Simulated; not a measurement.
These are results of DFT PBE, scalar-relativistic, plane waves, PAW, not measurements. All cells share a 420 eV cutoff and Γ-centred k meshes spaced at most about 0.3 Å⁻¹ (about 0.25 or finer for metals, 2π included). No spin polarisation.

These are static total energies at zero pressure.

Two relaxed structures of SiHg:

A.

```yaml
crystal:
  lattice:
    - [0.00000, 2.76756, 2.76756]
    - [2.76756, 0.00000, 2.76756]
    - [2.76756, 2.76756, 0.00000]
  atoms:
    - { symbol: Si, position: [0.00000, 0.00000, 0.00000] }
    - { symbol: Hg, position: [0.50000, 0.50000, 0.50000] }
```

B.

```yaml
crystal:
  lattice:
    - [2.43901, -5.04429, 0.00000]
    - [2.43901, 5.04429, 0.00000]
    - [0.00000, 0.00000, 3.83127]
  atoms:
    - { symbol: Si, position: [0.06985, 0.93015, 0.25000] }
    - { symbol: Si, position: [0.93015, 0.06985, 0.75000] }
    - { symbol: Hg, position: [0.65733, 0.34267, 0.25000] }
    - { symbol: Hg, position: [0.34267, 0.65733, 0.75000] }
```

Question: Which is lower in energy, and by how much?

Answer: B is lower, by 0.30 eV/atom. A has the rock salt type, space group Fm-3m (No. 225), 21.2 Å³/atom and no gap on its mesh; B has space group Cmcm (No. 63), 23.6 Å³/atom and no gap. Counting Si atoms around Hg (those within 1.25 times the shortest such distance or 1.15 times the sum of covalent radii), A has Hg 6 and B has Hg 2. B holds Si–Si chains (shortest 2.38 Å); in A the shortest Si–Si distance is 3.91 Å. Even the lower one lies +0.23 eV/atom against the reference forms of the elements (uncorrected), so neither is stable at this level. In A, Si is surrounded by 6 Hg at 2.77 Å; Hg has 6 Si at 2.77 Å. In B, Si has 2 Si at 2.38 Å and 2 Hg at 2.59 Å; Hg has 2 Si at 2.59 Å. Both come from invented guesses.

No dispersion correction is applied, so the spacing and binding between layers, chains or molecules are poorly described (Cmcm), and this can change margins and order among such cells. Spin–orbit coupling, which can matter for Hg, is left out. Cells relaxed within their symmetry can be saddle points.
